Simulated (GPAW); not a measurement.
Runs of GPAW 26.7.0 on InPd. The structure is cubic, space group Fm-3m (No. 225). Conventional cell: a = 5.492 Å, b = 5.492 Å, c = 5.492 Å, α = 90.00°, β = 90.00°, γ = 90.00°. In (site symmetry m-3m) has 6 Pd at 2.75 Å as nearest neighbours. Pd (site symmetry m-3m) has 6 In at 2.75 Å as nearest neighbours. The cell was built by a generator and needn't be a form met in nature.

| level | potentials or basis | eigensolver | gap on the mesh (eV) | pressure (GPa) | relaxed volume (Å³/atom) |
| --- | --- | --- | --- | --- | --- |
| RPBE | the program's PAW data sets (release 1.2.1) made for this functional, pw | - | none | 0.1 | 21.35 |
| revPBE | the program's PAW data sets (release 1.2.1) made for this functional, pw | - | none | 0.0 | 21.16 |
| PBEsol | PAW data sets generated in the run's folder for this functional, pw | - | none | 0.0 | (b) |
| BLYP | PAW data sets generated in the run's folder for this functional, pw | davidson | none | 0.0 | 22.17 |
| LDA | the program's PAW data sets (release 1.2.1) made for this functional, pw | - | none | -0.2 | (a) |

Alike in all rows: task relaxation of cell and atoms; no spin polarisation; cell relaxed; k mesh 8 × 8 × 8; cutoff (eV) 600; smearing fermi-dirac 0.05 eV.

Q: Estimate the missing entries.

A: (a) 18.90; (b) 19.53.

Caveats: the real-space grid changes only in steps as the cell moves.

A k mesh can miss the band edges, and the runs leave out spin-orbit coupling on In, Pd.

A gap of «none» marks a metal or a gap under the smearing width.

Runs at the PBE level aren't shown here.

Wall time of the runs with 2 atoms in the input: revPBE cell relaxation, 68 s; RPBE cell relaxation, 74 s; LDA cell relaxation, 93 s; PBEsol cell relaxation, 97 s; BLYP cell relaxation, 1.7 min. They ran on one thread of Intel Xeon Platinum 8259CL (Skylake/Cascade Lake). The times give a sense of scale, and aren't a controlled comparison. The hosts were shared with other jobs, which can slow a run.
